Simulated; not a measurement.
# Na2Te (antiCdI2): other levels of theory at one geometry

An exercise on one series of results from a longer session: the logs are not shown, and one member is left open.

Method: DFT at several levels, plane waves, PAW.

## Starting point

Symmetry: P-3m1, No. 164, trigonal system. Conventional cell: a = 4.994 Å, b = 4.994 Å, c = 5.113 Å, α = 90.00°, β = 90.00°, γ = 120.00°. Na (site symmetry 3m) has 3 Te at 3.08 Å in its first shell of neighbours. Around Te (site symmetry -3m) lie 6 Na at 3.08 Å.

Structure file:

```xyz
3
Lattice="4.9944 0.0000 0.0000 -2.4972 4.3253 0.0000 0.0000 0.0000 5.1132" Properties=species:S:1:pos:R:3 pbc="T T T"
Na    0.0000    2.8835    1.0852
Na    2.4972    1.4418    4.0280
Te    0.0000    0.0000    0.0000
```

This cell comes from an earlier session at PBE: 36.819 Å³/atom at -0.02 GPa, on a 8×8×8 mesh, gap on the mesh 1.12 eV.

Levels to run: PBE+SOC; r²SCAN; PBEsol; LDA; HSE06. Hardware: 2 threads of Arm Neoverse V1, shared host.

Set-up of the first run:

Contents of input.yaml:

```yaml
crystal:
  lattice:
    - [4.994417792, 0.0, 0.0]
    - [-2.497208896, 4.325292685, 0.0]
    - [0.0, 0.0, 5.1132366077]
  atoms:
    - { symbol: Na, position: [0.3333333333, 0.6666666667, 0.2122359697] }
    - { symbol: Na, position: [0.6666666667, 0.3333333333, 0.7877640303] }
    - { symbol: Te, position: [0.0, 0.0, 0.0] }
basis:
  ecutwfc: 420
  ecutrho_ratio: 4
kpoints:
  mp_grid: { grid: [8, 8, 8] }
hamiltonian:
  xc: pbe
scf:
  occupations: { method: gaussian, width: 0.05 }
output:
  forces: true
  stress: true
  eigenvalues: true
  populations: true
  dos: { projected: true, de: 0.02 }
  write_density: true
  write_potential: true
  elf: true
  volumetric_format: npy
magnetization:
  noncollinear: true
  spin_orbit: true
```

The run is started by

```sh
dft run input.yaml --threads 2 --pin off --max-ram 2662MiB --backend cpu --events-out ev --progress --plain --runs-dir out
```

Steps of the session up to this table: PBE+SOC; r²SCAN; PBEsol; LDA; HSE06.

One of the session's tables, all rows but one given; the rest of the session is left out.

| level | gap on the mesh (eV) | pressure (GPa) |
| --- | --- | --- |
| PBE | 1.12 | 0.0 |
| LDA | 0.97 | -1.4 |
| PBEsol | 1.06 | -0.6 |
| PBE+SOC | 1.09 | 0.0 |
| r²SCAN | ? | ? |
| HSE06 | 1.85 | -0.3 |

Q: Estimate the row for r²SCAN from the others.

**Answer.** gap on the mesh (eV): 1.61; pressure (GPa): -0.3. In the column «gap on the mesh (eV)» it lies between PBE (1.12) and HSE06 (1.85).

The pressure runs from -1.4 GPa (LDA) to 0.0 GPa (PBE+SOC); a negative pressure means that level wants a smaller cell, a positive one a larger cell. The gap is widest with HSE06 (1.85 eV) and narrowest with LDA (0.97 eV). Total energies of different levels have different zeros and can't be compared.

To keep in mind: Warnings in the runs' records: stress scf threshold loose, stress exchange threshold loose.

Wall times with 3 atoms in the input: LDA single point, 4.5 s; PBEsol single point, 4.9 s; r2SCAN single point, 13 s; HSE06 single point, 27 s; PBE single point, 29 s; PBE single point with spin-orbit coupling, 38 s. They ran on 2 threads of Arm Neoverse V1. Each time covers all that its run computed. The machines were shared, so the times are rough. The program was a development build.
